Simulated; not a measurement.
# CoP2 (CdI2-type structure)

Computed with an electronic-structure code (plane waves, PAW, 420 eV cutoff): PBEsol, scalar-relativistic, collinear spin, Γ-centred 12×12×6 mesh, 0.05 eV Gaussian smearing. The datasets are the program's generated set soft_2.

```cif
data_structure
_symmetry_space_group_name_H-M 'P 1'
_symmetry_Int_Tables_number 1
_cell_length_a 3.0150
_cell_length_b 3.0150
_cell_length_c 4.6063
_cell_angle_alpha 90.000
_cell_angle_beta 90.000
_cell_angle_gamma 120.000
_cell_volume 36.26
loop_
_atom_site_label
_atom_site_type_symbol
_atom_site_fract_x
_atom_site_fract_y
_atom_site_fract_z
_atom_site_occupancy
Co1 Co 0.00000 0.00000 0.00000 1
P1 P 0.33333 0.66667 0.31374 1
P2 P 0.66667 0.33333 0.68626 1
```

The start was a prototype's sites filled with these elements, not a measured cell.

The cell is relaxed to zero pressure at this level.

```
Space group                                           : P-3m1 (No. 164)
Volume                                                : 12.09 Å³/atom
Band gap                                              : zero (metallic)
Density of states at the Fermi level                  : 0.56 states/(eV·atom)
Magnetic state                                        : non-magnetic (the starting moments died out)
Site spin moments                                     : none
Formation energy from the elements (0 K, uncorrected) : -0.25 eV/atom
Bulk modulus (Birch–Murnaghan)                        : 154 GPa
```

The calculation's cell holds 27 valence electrons, an odd number. Without magnetic order each band takes two, so one stays part-filled and the crystal must be a metal. (Only strong correlation, outside this picture, could make a Mott insulator of it.)

The starting moments died out; a magnetic state reached from other starts isn't excluded.

Cost: 5 of the runs behind this (inputs of 3 atoms) took 3.3 to 8.1 s of wall time each (median 7.8 s), on 4 threads (processor not recorded). The program was a development build.
